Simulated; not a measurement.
All numbers below come from DFT PBE, scalar-relativistic, plane waves, PAW. All cells share a 420 eV cutoff and Γ-centred k meshes spaced about 0.3 Å⁻¹ or finer (0.25 for metals, 2π included). No spin polarisation.

All energies are static (0 K, no zero-point motion).

Two forms of Sb₂Te₂O₃ were relaxed alike.

A.

```
Sb Te O
1.0
     2.90974    1.67994    8.96040
    -2.90974    1.67994    8.96040
     0.00000   -3.35988    8.96040
Sb Te O
2 2 3
Direct
  0.29572 0.29572 0.29572
  0.70428 0.70428 0.70428
  0.45153 0.45153 0.45153
  0.54847 0.54847 0.54847
  0.50000 0.50000 0.00000
  0.00000 0.50000 0.50000
  0.50000 0.00000 0.50000
```

B.

```
Sb Te O
1.0
     5.86064    0.00000    0.00000
    -2.93032    5.07546    0.00000
     0.00000    0.00000    7.61175
Sb Te O
2 2 3
Direct
  0.66667 0.33333 0.15304
  0.33333 0.66667 0.15304
  0.00000 0.00000 0.36367
  0.00000 0.00000 0.70545
  0.50000 0.50000 0.01493
  0.00000 0.50000 0.01493
  0.50000 0.00000 0.01493
```

**Question.** Which would you expect to be lower, and how large is the difference?

**Answer.** B is lower, by 14 meV/atom. A has space group R-3m (No. 166), 37.5 Å³/atom and no gap on its mesh; B has space group P6mm (No. 183), 32.3 Å³/atom and no gap. Counting O atoms around Sb and Te (those within 1.25 times the shortest such distance or 1.15 times the sum of covalent radii; the shortest distance is added where it is long for a bond; a slash parts the counts of unlike sites), A has Sb 3, Te 3 from 3.6 Å and B has Sb 3, Te 6 from 3.8 Å/6 from 4.0 Å. A and B both hold Te–Te pairs. In A, around Sb lie 3 O at 1.96 Å; Te is surrounded by 1 Te at 2.61 Å; O is surrounded by 2 Sb at 1.96 Å. In B, Sb has 3 O at 1.99 Å; Te on its first site is surrounded by 1 Te at 2.60 Å; around O lie 2 Sb at 1.99 Å; 1 more site not described. Both come from trial cells of a structure search, whose lowest cell (Pcc2, 30.8 Å³/atom) lies 185 meV/atom below the lower of the two.

For metals, differences of a few meV/atom aren't resolved. No dispersion correction is applied, so the spacing and binding between layers, chains or molecules are poorly described (R-3m, P6mm), and this can change margins and order among such cells. Spin–orbit coupling, which can matter for Sb and Te, is left out. A magnetic state wasn't ruled out in cells without spin, among them R-3m, P6mm. Cells relaxed within their symmetry can be saddle points. Some types were kept out of the candidates beforehand, so the set may lack a known form.

Timing: 3 of the runs behind this (PBE cell relaxation; inputs of 7 to 14 atoms) needed 2.9 to 5.1 min of wall time each, on 1 to 4 threads of Arm Neoverse V2. Launch command of the longest: `dft run input.yaml --threads 4 --pin off --max-ram 10240MiB --backend cpu --events-out ev --progress --plain --runs-dir out`. The hosts were shared, so the times are rough. The program was a development build.
